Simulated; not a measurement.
The system is TiTe2.

```xyz
3
Lattice="3.0256 0.0000 0.0000 0.0000 3.0256 0.0000 0.0000 0.0000 9.3016" Properties=species:S:1:pos:R:3 pbc="T T T"
Ti    0.0000    0.0000    0.0000
Te    0.0000    0.0000    2.7376
Te    0.0000    0.0000    6.5641
```

The cell was built by a generator and needn't be a form met in nature.

```yaml
Program: an electronic-structure code
Task: relaxation of cell and atoms
Functional: revPBE
Potentials_or_basis: built-in PAW
Cutoff: "420 eV (not typed: the program's choice for these potentials)"
k_mesh: 9 × 9 × 3
Occupations: fermi-dirac, width 0.05 eV
Spin: no spin polarisation
```

At the start: volume 28.38 Å³/atom.

Problem. How do energy, volume and symmetry change on relaxing?

Solution. It ends after 13 steps and the volume is 37.11 Å³/atom (+30.7 %); space group P4/mmm (No. 123, to 0.05 Å).

The path:
```
step  energy change (eV)  largest force (eV/Å)  volume (Å³)
   1              0.0000                0.0294        85.15
   2             -0.1109                0.0970        96.49
   3             -0.1380                0.0861        97.82
   4             -0.1469                0.0430       100.78
   5             -0.1478                0.0021       102.15
   6             -0.1479                0.0012       101.91
   7             -0.1553                0.0020       101.91
   8             -0.1586                0.0088       103.96
   9             -0.1621                0.0285       108.42
  10             -0.1625                0.0010       109.59
  11             -0.1624                0.0105       111.42
  12             -0.1625                0.0003       111.33
  13             -0.1641                0.0002       111.33
```

Final structure:
```cif
data_structure
_symmetry_space_group_name_H-M 'P 1'
_symmetry_Int_Tables_number 1
_cell_length_a 3.1126
_cell_length_b 3.1126
_cell_length_c 11.4909
_cell_angle_alpha 90.000
_cell_angle_beta 90.000
_cell_angle_gamma 90.000
_cell_volume 111.33
loop_
_atom_site_label
_atom_site_type_symbol
_atom_site_fract_x
_atom_site_fract_y
_atom_site_fract_z
_atom_site_occupancy
Ti1 Ti 0.00000 0.00000 0.00000 1
Te1 Te 0.00000 0.00000 0.24073 1
Te2 Te 0.00000 0.00000 0.75927 1
```

Caveat: the volume moved by over 15 %; the plane-wave basis is chosen anew once the cell has moved, so the energies of steps on either side of that aren't comparable; this functional lacks dispersion, which binds the layers, so the pressure and a relaxed spacing across them are unreliable, and here the layers came unbound; the PAW data sets come from PBE, with cores solved anew for the run's functional, which leaves a small shift of forces and pressure.

Timing: a run of the revPBE cell relaxation behind this (3 atoms in its input) took 16 s of wall time on 2 threads of AMD EPYC 9R45 (Zen 5), with a peak memory of 0.51 GiB. The command was `dft run input.yaml --threads 2 --pin off --max-ram 5632MiB --backend cpu --events-out ev --progress --plain --runs-dir out`. The host was shared, so the time is rough. The program was a development build.
